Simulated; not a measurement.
## A sheet of CdTe under strain

A free-standing layer, 2 atoms in a cell of 4.678 × 4.678 Å at 120° (honeycomb type), 0.54 Å between its outer nuclei, built from a prototype, its stability not tested in these runs. The program: PBE+D3(BJ), PAW, 420 eV, 6×6×1 mesh. It is strained by x per cent equally along both axes, atoms relaxed; y is the tensile stress along x per length. The small cell can't ripple, as a free sheet would under compression.

| x (%) | y (N/m) |
| --- | --- |
| -4.0 | -1.58 |
| -2.0 | ? |
| 0.0 | 0.00 |
| 2.0 | 0.75 |
| 4.0 | 1.39 |
| 7.0 | 2.18 |

Problem. Fit y = c1 x + c2 x² to the other rows, give the stiffness, and predict the missing row.

Solution. Least squares on the rows shown. y = 0.3690 x − 0.007763 x². The stiffness C11 + C12 is 100 c1 = 37 N/m, and the parabola would peak at x = 24 %, far outside the rows, so that is no strength. At x = -2.0 the fit asked for gives -0.77 N/m. The run gave -0.78 N/m, so the fit is 0.01 N/m too high, within the rms miss on the fitted rows (0.03 N/m).

Wall-clock times with 2 atoms in the input, where recorded: PBE+D3(BJ) relaxation (5 runs), 40 to 57 s each on one thread of Arm Neoverse V1; PBE+D3(BJ) cell relaxation, 2.2 min on one thread of AMD EPYC 7571. Each time covers all that its run computed. The hosts were shared, so the times are rough. The program was a development build.
